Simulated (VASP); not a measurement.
# TiO (P4/mmm) in VASP: notebook

The runs below take TiO through relaxation of cell and atoms, with PBE.

Program: VASP 6.6.1. These are calculated values, not measurements. Logs are shortened: lines on timing, memory, paths and dates and some standing lists are left out, and cuts for length are marked.

## Step 1: The crystal as given

The structure is tetragonal, space group P4/mmm (No. 123). Conventional cell: a = 3.009 Å, b = 3.009 Å, c = 3.680 Å, α = 90.00°, β = 90.00°, γ = 90.00°. Ti (site symmetry 4/mmm) is surrounded by 2 O at 1.84 Å. O (site symmetry 4/mmm) has 2 Ti at 1.84 Å as nearest neighbours.

The cell was built by a generator and needn't be a form met in nature.

## Step 2: Relaxation of cell and atoms, PBE, target pressure 5 GPa, at which the enthalpy is minimised

Contents of INCAR:

```
SYSTEM = TiO
PREC = Accurate
ENCUT = 600
EDIFF = 1E-6
ISMEAR = -1
SIGMA = 0.05
LREAL = .False.
LASPH = .True.
NELM = 60
ALGO = Fast
ISIF = 3
LWAVE = .False.
LCHARG = .False.
GGA = PE
IBRION = 2
NSW = 60
EDIFFG = -0.01
PSTRESS = 50
```

Contents of KPOINTS:

```
Automatic mesh
0
Gamma
  9 9 7
  0 0 0
```

Contents of POSCAR:

```
TiO
1.0
    3.0093900000      0.0000000000      0.0000000000
    0.0000000000      3.0093900000      0.0000000000
    0.0000000000      0.0000000000      3.6804200000
Ti O
1 1
Direct
    0.0000000000      0.0000000000      0.0000000000
    0.0000000000      0.0000000000      0.5000000000
```

Potentials or basis: VASP PAW PBE potentials, release 64 (Ti_sv, O).

Run with:

```bash
cat potpaw_PBE.64/Ti_sv/POTCAR potpaw_PBE.64/O/POTCAR > POTCAR
mpirun -np 1 vasp_std > vasp.out
```

OUTCAR:

```text
SYSTEM = TiO
   PREC = Accurate
   ENCUT = 600
   EDIFF = 1E-6
   ISMEAR = -1
   LREAL = .False.
   LASPH = .True.
   NELM = 60
   ISIF = 3
   GGA = PE
   IBRION = 2
   NSW = 60
   EDIFFG = -0.01
   PSTRESS = 50

 ion  position               nearest neighbor table
   1  0.000  0.000  0.000-   2 1.84   2 1.84
   2  0.000  0.000  0.500-   1 1.84   1 1.84

  LATTYP: Found a simple tetragonal cell.
 ALAT       =     3.0093900000
 C/A-ratio  =     1.2229787432

  Lattice vectors:

 A1 = (   3.0093900000,   0.0000000000,   0.0000000000)
 A2 = (   0.0000000000,   3.0093900000,   0.0000000000)
 A3 = (   0.0000000000,   0.0000000000,   3.6804200000)

Analysis of symmetry for initial positions (statically):
=====================================================================
 Subroutine PRICEL returns:
 Original cell was already a primitive cell.

 Routine SETGRP: Setting up the symmetry group for a
 simple tetragonal supercell.

 Subroutine GETGRP returns: Found 16 space group operations
 (whereof 16 operations were pure point group operations)
 out of a pool of 16 trial point group operations.

The static configuration has the point symmetry D_4h.

Analysis of symmetry for dynamics (positions and initial velocities):
=====================================================================
 Subroutine PRICEL returns:
 Original cell was already a primitive cell.

 Routine SETGRP: Setting up the symmetry group for a
 simple tetragonal supercell.

 Subroutine GETGRP returns: Found 16 space group operations
 (whereof 16 operations were pure point group operations)
 out of a pool of 16 trial point group operations.

The dynamic configuration has the point symmetry D_4h.

 Subroutine INISYM returns: Found 16 space group operations
 (whereof 16 operations are pure point group operations),
 and found     1 'primitive' translations

----------------------------------------------------------------------------------------

                                     Primitive cell

  volume of cell :      33.3315

  direct lattice vectors                    reciprocal lattice vectors
     3.009390000  0.000000000  0.000000000     0.332293255  0.000000000  0.000000000
     0.000000000  3.009390000  0.000000000     0.000000000  0.332293255  0.000000000
     0.000000000  0.000000000  3.680420000     0.000000000  0.000000000  0.271708120

  length of vectors
     3.009390000  3.009390000  3.680420000     0.332293255  0.332293255  0.271708120

  position of ions in fractional coordinates (direct lattice)
     0.000000000  0.000000000  0.000000000
     0.000000000  0.000000000  0.500000000

[... 102 lines left out ...]
   LHFCALC =     F    Hartree Fock is set to
   AEXX    =    0.0000 exact exchange contribution
   IVDW    =     0    specifies the selected vdW correction
   LEPSILON=     F    determine dielectric tensor
   LRPA    =     F    only Hartree local field effects (RPA)
 conjugate gradient relaxation of ions
 non-spin polarized calculation
 RMM-DIIS sequential band-by-band and
  energy-cutoff  :      600.00
  volume of cell :       33.33
 maximum number of plane-waves:      1128
   NGX = 13   NGY = 13   NGZ = 15

--------------------------------------- Ionic step        1  -------------------------------------------

 number of electron      17.9999994 magnetization

 Free energy of the ion-electron system (eV)
  ---------------------------------------------------
  ext. energy  EPLUGINS =         0.00000000
  ---------------------------------------------------
  free energy    TOTEN  =       -15.79220376 eV

  energy without entropy =      -15.77865420  energy(sigma->0) =      -15.78542898

------------------------ aborting loop because EDIFF is reached ----------------------------------------

  FORCE on cell =-STRESS in cart. coord.  units (eV):
  Direction    XX          YY          ZZ          XY          YZ          ZX
  --------------------------------------------------------------------------------------
  -------------------------------------------------------------------------------------
  Total       -0.0045260     -0.0045260      0.1706180      0.0000000     -0.0000000     -0.0000000
  in kB       -0.2175546     -0.2175546      8.2012691      0.0000000     -0.0000000     -0.0000000
  external PRESSURE =     -47.4112800 kB  Pullay stress =      50.0000000 kB
[... 63 lines left out ...]
--------------------------------------- Ionic step        3  -------------------------------------------

 number of electron      17.9999992 magnetization

 E-fermi :   4.1360     XC(G=0):  -9.9797

 val. band max:        4.1245954351   @ k =   0.2222   0.2222   0.0000
 cond. band min:       4.1462405191   @ k =   0.3333   0.2222   0.1429
 fundamental gap:      0.0216450840
 Fermi energy:         4.1360215383

 k-point     1 :       0.0000    0.0000    0.0000
  band No.  band energies     occupation
      1     -52.9286      2.00000
      2     -29.2554      2.00000
      3     -29.0324      2.00000
      4     -29.0324      2.00000
      5     -14.3210      2.00000
      6       1.3544      2.00000
      7       1.4988      2.00000
      8       2.2786      2.00000
      9       2.2786      2.00000
     10       3.5543      1.99998
     11       6.2342      0.00000
     12       6.2342      0.00000
     13       6.6847      0.00000
[... 401 lines left out ...]
  energy  without entropy=      -15.7565908868  energy(sigma->0) =      -15.76334010

  enthalpy is  TOTEN    =       -14.7738696018 eV   P V=        0.9962197057

[... ionic steps 4 to 11 ...]

--------------------------------------- Ionic step       12  -------------------------------------------

 number of electron      18.0000001 magnetization

------------------------ aborting loop because EDIFF is reached ----------------------------------------
[... 71 lines left out ...]
--------------------------------------- Ionic step       14  -------------------------------------------

 number of electron      18.0000001 magnetization

 Free energy of the ion-electron system (eV)
  ---------------------------------------------------
  ext. energy  EPLUGINS =         0.00000000
  ---------------------------------------------------
  free energy    TOTEN  =       -15.75387679 eV

  energy without entropy =      -15.74015465  energy(sigma->0) =      -15.74701572

 E-fermi :   4.3642     XC(G=0): -10.1944

 val. band max:        4.2547091285   @ k =   0.4444   0.1111   0.0000
 cond. band min:       4.3642765442   @ k =   0.4444   0.2222   0.2857
 fundamental gap:      0.1095674157
 Fermi energy:         4.3641552571

 k-point     1 :       0.0000    0.0000    0.0000
  band No.  band energies     occupation
      1     -52.5938      2.00000
      2     -28.8965      2.00000
      3     -28.6638      2.00000
      4     -28.6638      2.00000
      5     -13.9412      2.00000
      6       1.5626      2.00000
      7       1.7536      2.00000
      8       2.8158      2.00000
      9       2.8158      2.00000
     10       3.7368      1.99999
     11       6.6587      0.00000
     12       6.6587      0.00000
     13       7.1621      0.00000
[... 401 lines left out ...]
  energy  without entropy=      -15.7401546483  energy(sigma->0) =      -15.74701572

  enthalpy is  TOTEN    =       -14.7975225134 eV   P V=        0.9563542781

 reached required accuracy - stopping structural energy minimisation
```

OSZICAR:

```text
N       E                     dE             d eps       ncg     rms          rms(c)
DAV:   1     0.187858397549E+03    0.18786E+03   -0.10402E+04  1560   0.168E+03
DAV:   2     0.803185625346E+00   -0.18706E+03   -0.17934E+03  1693   0.418E+02
[... 177 lines left out ...]
       N       E                     dE             d eps       ncg     rms          rms(c)
DAV:   1    -0.157540187915E+02    0.34032E-03   -0.49627E-03  1680   0.981E-01    0.763E-02
RMM:   2    -0.157538998425E+02    0.11895E-03   -0.34432E-04  1740   0.209E-01    0.399E-02
RMM:   3    -0.157538739479E+02    0.25895E-04   -0.17071E-04  1820   0.134E-01    0.195E-02
RMM:   4    -0.157538757633E+02   -0.18154E-05   -0.51280E-05  2057   0.614E-02    0.101E-02
RMM:   5    -0.157538766217E+02   -0.85842E-06   -0.20331E-05  1679   0.387E-02    0.426E-03
RMM:   6    -0.157538767915E+02   -0.16982E-06   -0.87733E-06  1521   0.256E-02
  14 F= -.14797523E+02 E0= -.14790661E+02  d E =-.240572E-04
```

CONTCAR:

```text
TiO
   1.00000000000000
     2.8923230808846845    0.0000000000000000   -0.0000000000000000
    -0.0000000000000000    2.8923230808846845   -0.0000000000000000
    -0.0000000000000000   -0.0000000000000000    3.6632434051016061
  Ti              O
     1     1
Direct
     0.0000000000000000    0.0000000000000000    0.0000000000000000
     1.0000000000000000    1.0000000000000000    0.5000000000000000

  0.00000000E+00  0.00000000E+00  0.00000000E+00
  0.00000000E+00  0.00000000E+00  0.00000000E+00
```

It took 2.4 min on 1 thread of Intel Xeon Platinum 8488C (Sapphire Rapids), shared host; peak memory 0.17 GiB.

What came out:

| Quantity | Value |
| --- | --- |
| Free energy | -15.7539 eV |
| Relaxed volume | 15.32 Å³/atom |
| Relaxed cell | a = 2.892 Å, b = 2.892 Å, c = 3.663 Å, α = 90.00°, β = 90.00°, γ = 90.00° |
| Space group after relaxing (to 0.05 Å) | P4/mmm (No. 123) |
| Energy change on relaxing (the enthalpy is what falls) | +19.2 meV/atom |
| Ionic steps | 14 |
| Pressure after relaxing | 5.0 GPa |
| Band gap on the k mesh | none (metal or under the smearing width) |

Step by step:
| step | energy change (eV) | largest force (eV/Å) | pressure (GPa) | volume (Å³) |
| --- | --- | --- | --- | --- |
| 1 | 0.0000 | 0.0000 | 0.26 | 33.33 |
| 2 | 0.0608 | 0.0000 | 9.40 | 31.01 |
| 3 | 0.0221 | 0.0000 | 5.44 | 31.92 |
| 4 | 0.0288 | 0.0000 | 5.29 | 31.05 |
| 5 | 0.0412 | 0.0000 | 5.31 | 30.56 |
| 6 | 0.0403 | 0.0000 | 5.41 | 30.58 |
| 7 | 0.0339 | 0.0000 | 5.30 | 30.82 |
| 8 | 0.0395 | 0.0000 | 5.42 | 30.61 |
| 9 | 0.0353 | 0.0000 | 4.74 | 30.75 |
| 10 | 0.0377 | 0.0000 | 4.99 | 30.67 |
| 11 | 0.0378 | 0.0000 | 4.99 | 30.66 |
| 12 | 0.0382 | 0.0000 | 5.07 | 30.65 |
| 13 | 0.0378 | 0.0000 | 5.00 | 30.66 |
| 14 | 0.0383 | 0.0000 | 4.99 | 30.64 |

Final structure:
```
CELL_PARAMETERS angstrom
2.89232 0.00000 0.00000
0.00000 2.89232 0.00000
0.00000 0.00000 3.66324
ATOMIC_POSITIONS crystal
Ti 0.00000 0.00000 0.00000
O 0.00000 0.00000 0.50000
```

Caveat: the cell is relaxed towards a set pressure, so the enthalpy falls and the energy may rise; semilocal functionals often make such compounds metallic where correlation or magnetic order opens a gap, which also shifts bond lengths.

## Step 3: Relaxation of cell and atoms, PBE, target pressure 10 GPa, at which the enthalpy is minimised

Edit INCAR of step 2 so:

```diff
@@ -17,2 +17,2 @@
 EDIFFG = -0.01
-PSTRESS = 50
+PSTRESS = 100
```

KPOINTS is that of step 2.

POSCAR is that of step 2.

Potentials or basis: VASP PAW PBE potentials, release 64 (Ti_sv, O).

Run with:

```bash
cat potpaw_PBE.64/Ti_sv/POTCAR potpaw_PBE.64/O/POTCAR > POTCAR
mpirun -np 1 vasp_std > vasp.out
```

Wall time 2.1 min (1 thread of Intel Xeon Platinum 8488C (Sapphire Rapids), shared host); peak memory 0.17 GiB.

It converged, with:

| Item | Value |
| --- | --- |
| Free energy | -15.6676 eV |
| Relaxed volume | 14.39 Å³/atom |
| Relaxed cell | a = 2.809 Å, b = 2.809 Å, c = 3.647 Å, α = 90.00°, β = 90.00°, γ = 90.00° |
| Space group after relaxing (to 0.05 Å) | P4/mmm (No. 123) |
| Energy change on relaxing (the enthalpy is what falls) | +62.3 meV/atom |
| Ionic steps | 11 |
| Pressure after relaxing | 10.0 GPa |
| Band gap on the k mesh | none (metal or under the smearing width) |

Stress tensor (GPa, compression positive):
```
10.08  0.00  0.00
 0.00 10.08  0.00
 0.00  0.00  9.90
```

The path:
| step | energy change (eV) | largest force (eV/Å) | pressure (GPa) | volume (Å³) |
| --- | --- | --- | --- | --- |
| 1 | 0.0000 | 0.0000 | 0.26 | 33.33 |
| 2 | 0.2967 | 0.0000 | 23.89 | 28.68 |
| 3 | 0.0709 | 0.0000 | 10.33 | 30.94 |
| 4 | 0.1124 | 0.0000 | 10.45 | 29.00 |
| 5 | 0.1279 | 0.0000 | 10.57 | 28.73 |
| 6 | 0.1306 | 0.0000 | 10.56 | 28.68 |
| 7 | 0.1205 | 0.0000 | 9.66 | 28.84 |
| 8 | 0.1241 | 0.0000 | 9.93 | 28.78 |
| 9 | 0.1248 | 0.0000 | 10.08 | 28.77 |
| 10 | 0.1244 | 0.0000 | 9.98 | 28.78 |
| 11 | 0.1246 | 0.0000 | 10.02 | 28.78 |

Final structure:
```
Ti O
1.0
     2.80921    0.00000    0.00000
     0.00000    2.80921    0.00000
     0.00000    0.00000    3.64658
Ti O
1 1
Direct
  0.00000 0.00000 0.00000
  0.00000 0.00000 0.50000
```

Levels at points of the mesh, in eV from the Fermi level:
| k point | band 6 | band 7 | band 8 | band 9 | band 10 | band 11 | band 12 | band 13 |
| --- | --- | --- | --- | --- | --- | --- | --- | --- |
| (0.00, 0.00, 0.00) | -2.87 | -2.55 | -1.34 | -1.34 | -0.69 | 2.54 | 2.54 | 3.14 |

Caveat: the cell is relaxed towards a set pressure, so the enthalpy falls and the energy may rise; semilocal functionals often make such compounds metallic where correlation or magnetic order opens a gap, which also shifts bond lengths.
